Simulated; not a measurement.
Computed with DFT PBE, scalar-relativistic, plane waves, PAW. All cells share a 420 eV cutoff and Γ-centred k meshes spaced at most about 0.3 Å⁻¹ (about 0.25 or finer for metals, 2π included). No spin polarisation.

Temperature and zero-point effects are left out.

Question: Which of these relaxed structures of Ti3Al4Ni is the lowest in energy?
A.

```
CELL_PARAMETERS angstrom
5.82000 0.00000 0.00000
0.00000 5.82000 0.00000
0.00000 0.00000 3.61965
ATOMIC_POSITIONS crystal
Ti 0.00000 0.00000 0.50000
Ti 0.00000 0.50000 0.50000
Ti 0.50000 0.00000 0.50000
Al 0.73150 0.73150 0.00000
Al 0.73150 0.26850 0.00000
Al 0.26850 0.73150 0.00000
Al 0.26850 0.26850 0.00000
Ni 0.50000 0.50000 0.50000
```

B.

```
CELL_PARAMETERS angstrom
2.83669 0.00000 0.00000
0.00000 2.83669 0.00000
0.00000 0.00000 15.10152
ATOMIC_POSITIONS crystal
Ti 0.00000 0.00000 0.00000
Ti 0.00000 0.00000 0.26926
Ti 0.00000 0.00000 0.73074
Al 0.50000 0.50000 0.13465
Al 0.50000 0.50000 0.40165
Al 0.50000 0.50000 0.59835
Al 0.50000 0.50000 0.86535
Ni 0.00000 0.00000 0.50000
```

C.

```
CELL_PARAMETERS angstrom
-3.12460 3.12460 3.12460
3.12460 -3.12460 3.12460
3.12460 3.12460 -3.12460
ATOMIC_POSITIONS crystal
Ti 0.00000 0.50000 0.50000
Ti 0.50000 0.50000 0.00000
Ti 0.50000 0.00000 0.50000
Al 0.50000 0.00000 0.00000
Al 0.00000 0.00000 0.50000
Al 0.50000 0.50000 0.50000
Al 0.00000 0.50000 0.00000
Ni 0.00000 0.00000 0.00000
```

Answer: B. The next of these, A, lies 92 meV/atom higher. Forms: B P4/mmm; A P4/mmm; C Im-3m. Counting all near atoms (those within 1.25 times the shortest distance at each site; a plus sign parts nearer from farther groups; a slash parts the counts of unlike sites): B has Ti 12/12+1, Al 12/4+9, Ni 8+4; A has Ti 12, Al 12, Ni 8+4; C has Ti 8+6, Al 8+6, Ni 8+6. All come from invented guesses. Shaken at random and relaxed again, B came back.

Cells without such a test can be saddle points. Some candidate types were left out of the draw beforehand, so a known form may be missing.
